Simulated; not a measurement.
Computed with DFT PBE, scalar-relativistic, plane waves, PAW. Cutoff 420 eV, Γ-centred meshes of about 0.25 Å⁻¹ or finer for metals and 0.3 Å⁻¹ for insulators (2π included), Gaussian smearing. Collinear spin where magnetic atoms keep a moment.

Relaxed structures of RuAuCl₄, with energies over the first row. Coordination counts Cl atoms around Au and Ru (those within 1.25 times the shortest such distance or 1.15 times the sum of covalent radii; a plus sign parts nearer from farther groups).

| # | form | sites | V (Å³/atom) | coordination | ΔE (meV/atom) | moments |
| --- | --- | --- | --- | --- | --- | --- |
| 1 | Cmmm | Ru 2c; Au 2a; Cl 4h, 4i | 26.0 | Ru 6, Au 4 | 0 | ferromagnetic moments up to 0.4 μB |
| 2 | P-3m1 | Ru 1a; Au 1b; Cl 2d, 2d | 24.5 | Ru 6, Au 6 | 159 | ferromagnetic moments up to 0.4 μB |

A further structure, relaxed alike (ferromagnetic moments up to 1.6 μB):

```xyz
6
Lattice="5.2867 0.0000 0.0000 0.0000 5.2867 0.0000 0.0000 0.0000 4.7785" Properties=species:S:1:pos:R:3 pbc="T T T"
Ru    0.0000    0.0000    2.3893
Au    2.6434    2.6434    2.3893
Cl    2.6434    0.0000    2.3893
Cl    2.6434    2.6434    0.0000
Cl    0.0000    2.6434    2.3893
Cl    0.0000    0.0000    0.0000
```

Q: Place it among the others.

A: It is the highest, 309 meV/atom above row 1, with space group P4/mmm (No. 123) and 22.3 Å³/atom. Counting Cl atoms around Au and Ru, this cell has Ru 2+4, Au 2+4 and row 1 has Ru 6, Au 4. Ru is surrounded by 2 Cl at 2.39 Å and 4 Cl at 2.64 Å; Au has 2 Cl at 2.39 Å and 4 Cl at 2.64 Å; Cl on a site of symmetry mmm is surrounded by 2 Au at 2.64 Å and 2 Ru at 2.64 Å; Cl on a site of symmetry 4/mmm is surrounded by 2 Au at 2.39 Å; 1 more site not described.

No dispersion correction is applied, so the spacing and binding between layers, chains or molecules are poorly described (Cmmm, P-3m1), and this can change margins and order among such cells. These runs have no spin–orbit coupling, which can matter for Au. The magnetic state reached may not be the lowest. With atoms moved at random, row 1 (by 106 meV/atom) fell into a lower structure. Row 2 and the further cell had no clear such test and can be saddle points. Some candidate types were left out of the draw beforehand, so a known form may be missing.

Wall-clock times, where recorded: PBE cell relaxation (3 runs, 6 atoms), 1.8 to 4.7 min each on one thread; PBE phonon run, 10 min on 3 threads. They ran on Intel Xeon Platinum 8559C (Emerald Rapids). Launch command of the longest: `dft run input.yaml --threads 3 --pin off --max-ram 7680MiB --backend cpu --events-out ev --progress --plain --runs-dir out`. Each time covers all that its run computed. The hosts were shared, and the program was a development build.
